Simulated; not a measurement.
**Relaxing silver (hcp)**

The calculation used DFT, LDA (PW92), plane waves (420 eV) with PAW, scalar-relativistic. The PAW files were generated under PBE, with cores re-solved for the functional.

k-point mesh 12×12×7, Fermi-Dirac smearing 0.1 eV, no spin polarisation. Cell and atoms relax.

Starting structure:

```yaml
crystal:
  lattice:
    - [2.8893756962, 0.0, 0.0]
    - [-1.4446878481, 2.502272754, 0.0]
    - [0.0, 0.0, 4.7183505119]
  atoms:
    - { symbol: Ag, position: [0.3333333333, 0.6666666667, 0.25] }
    - { symbol: Ag, position: [0.6666666667, 0.3333333333, 0.75] }
hamiltonian:
  xc: lda
  pseudopotentials:
    kind: paw
    paw:
      Ag: "pseudopotentials/Ag.paw"
basis:
  ecutwfc: 420
  fft_grid_basis: typed
kpoints:
  mp_grid: { grid: [12, 12, 7], shift: [0, 0, 0] }
magnetization:
  spin_polarized: false
scf:
  occupations: { method: fermi_dirac, width: 0.1 }
relax:
  max_steps: 60
  f_tol: 0.01
  cell: {}
output:
  write_density: true
  write_potential: true
  elf: true
  volumetric_format: npy
```

Q: What cell does the relaxation end in?

A: P6_3/mmc with a = 2.837 Å, c = 4.608 Å (c/a = 1.624); 16.06 Å³ per atom against 17.06 at the start (-5.8 %).

Q: How much energy does the relaxation gain?

A: 23.1 meV per atom.

Path of the relaxation (the plane waves are chosen anew near the end, which can shift the energy a little):

```csv
step,E − E(final) (meV/atom),V (Å³/atom),P (GPa),max force (eV/Å)
0,23.06,17.057,-6.93,0.000
1,0.43,16.210,-1.21,0.000
2,-0.15,16.042,0.20,0.000
3,-0.17,16.065,0.00,0.000
4,0.00,16.065,0.01,0.000
```

Cost: the run behind this (2 atoms in its input) took 3.4 s of wall time on 2 threads (processor not recorded). The program was a development build.
